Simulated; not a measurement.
The cell is RbAgBr2 as one 4-atom ordering (P4/mmm) on the rocksalt lattice; cell and atoms were relaxed with r2SCAN. It is tetragonal, P4/mmm (No. 123); conventional cell a = 4.518 Å, c = 6.356 Å, 32.44 Å³ an atom. Rb has 6 Br at 3.18–3.19 Å; Br has 2 Rb at 3.18 Å and 4 Ag at 3.19 Å; Ag has 6 Br at 3.18–3.19 Å; Br has 2 Ag at 3.18 Å and 4 Rb at 3.19 Å.

```xyz
4
Lattice="4.5180 0.0000 0.0000 0.0000 4.5180 0.0000 0.0000 0.0000 6.3563" Properties=species:S:1:pos:R:3 pbc="T T T"
Rb    0.0000    0.0000    0.0000
Br    0.0000    0.0000    3.1782
Ag    2.2590    2.2590    3.1782
Br    2.2590    2.2590    0.0000
```

4 runs of the program on this cell differ in the functional (and in the settings that go with it). Levels are in eV from each run's valence top; v1 is the last filled band, c1 the first empty one.

Run A, mean stress +0.8 GPa (compression positive):
```
point     v4     v3     v2     v1    c1    c2
    Γ  -1.25  -0.70  -0.63  -0.63  1.19  5.49
    X  -1.44  -1.18  -0.70  -0.09  3.92  5.15
    M  -1.41  -0.82  -0.82  -0.81  1.93  5.86
    Z  -1.25  -1.10  -0.59  -0.59  2.75  5.45
    R  -1.16  -1.03  -0.11   0.00  4.71  4.93
    A  -1.42  -0.93  -0.79  -0.79  3.32  6.44
```

Run B, mean stress +0.6 GPa (compression positive):
```
point     v4     v3     v2     v1    c1    c2
    Γ  -1.16  -0.64  -0.58  -0.58  2.52  6.69
    X  -1.51  -1.17  -0.72  -0.09  5.40  6.41
    M  -1.33  -0.79  -0.79  -0.78  3.36  7.04
    Z  -1.15  -1.12  -0.58  -0.58  4.07  6.74
    R  -1.20  -1.06  -0.12   0.00  5.93  6.57
    A  -1.42  -0.95  -0.80  -0.80  4.76  7.72
```

Run C, mean stress +0.6 GPa (compression positive):
```
point     v4     v3     v2     v1    c1    c2
    Γ  -1.18  -0.64  -0.59  -0.59  3.20  7.41
    X  -1.53  -1.19  -0.73  -0.10  6.15  7.12
    M  -1.35  -0.80  -0.80  -0.79  4.07  7.76
    Z  -1.16  -1.14  -0.59  -0.59  4.79  7.45
    R  -1.22  -1.08  -0.12   0.00  6.63  7.30
    A  -1.45  -0.97  -0.82  -0.82  5.50  8.44
```

Run D, mean stress 0.0 GPa (compression positive):
```
point     v4     v3     v2     v1    c1    c2
    Γ  -1.26  -0.72  -0.65  -0.65  1.75  5.91
    X  -1.40  -1.18  -0.71  -0.09  4.48  5.70
    M  -1.43  -0.84  -0.84  -0.82  2.53  6.26
    Z  -1.26  -1.02  -0.60  -0.60  3.25  6.05
    R  -1.16  -1.03  -0.11   0.00  5.22  5.54
    A  -1.42  -0.87  -0.80  -0.80  3.87  6.91
```

Q: Match the runs to PBE, r2SCAN, HSE06, PBE0.

A: A is PBE, B is HSE06, C is PBE0, D is r2SCAN. In order of the gap: PBE 1.19, r2SCAN 1.75, HSE06 2.52, PBE0 3.20 eV. The stress vanishes for r2SCAN, which relaxed the cell.

Note: simulated data, non-magnetic, for a generated structure that need not be the stable one.

Spin-orbit coupling is left out.

The stress of a hybrid is loosely converged in these runs.

The meshes of the hybrids are coarse, so their gaps aren't converged to the digits shown.

Wall time of the runs with 4 atoms in the input: PBE band structure, 5.2 s; r2SCAN single point, 7.2 s; PBE relaxation, 11 s; r2SCAN relaxation, 20 s; PBE0 single point, 82 s; HSE06 single point, 84 s. They ran on 2 threads (processor not recorded). This isn't a like-for-like benchmark. The program was a development build.
